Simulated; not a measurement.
Runs of the program on LiAlH4. Symmetry: P4/mmm, No. 123, tetragonal system. The conventional cell has a = 3.322 Å, b = 3.322 Å, c = 5.775 Å, α = 90.00°, β = 90.00°, γ = 90.00°. Li (site symmetry 4/mmm) is surrounded by 8 H at 2.61 Å. Al (site symmetry 4/mmm) is surrounded by 6 H at 1.66 to 1.75 Å. H (site symmetry 4mm) is surrounded by 1 Al at 1.75 Å. H (site symmetry mmm) has 2 Al at 1.66 Å as nearest neighbours. The cell was built by a generator and needn't be a form met in nature.

| level | gap on the mesh (eV) | pressure (GPa) | relaxed volume (Å³/atom) |
| --- | --- | --- | --- |
| RPBE+D3(BJ) | 1.62 | 0.0 | 8.91 |
| RPBE | 2.09 | 0.0 | (b) |
| LDA | (c) | 0.0 | 10.16 |
| PBEsol | (a) | 0.0 | 10.45 |
| RPBE+D4 | 1.98 | 0.0 | 10.25 |

Alike in all rows: task relaxation of cell and atoms; potentials or basis built-in PAW; no spin polarisation; cell relaxed; k mesh 6 × 6 × 4; cutoff (eV) 420; smearing fermi-dirac 0.05 eV.

Task: Fill in the values left out.

Result: (a) 1.53; (b) 10.92; (c) 1.37.

Caveats: the plane-wave basis is chosen anew once the cell has moved, so the energies of steps on either side of that aren't comparable; the PAW data sets come from PBE, with cores solved anew for the run's functional, which leaves a small shift of forces and pressure; the volume moved by over 15 % (some runs).

A k mesh can miss the band edges.

Runs at the PBE level aren't shown here.

Wall time of the runs with 6 atoms in the input: PBEsol cell relaxation, 4.2 s; RPBE cell relaxation, 5.2 s; LDA cell relaxation, 6.2 s; RPBE+D3(BJ) cell relaxation, 7.8 s; RPBE+D4 cell relaxation, 8 s. They ran on 2 threads of AMD EPYC 7R13 (Zen 3). Each time covers all that its run computed. The hosts were shared, so the times are rough. The program was a development build.
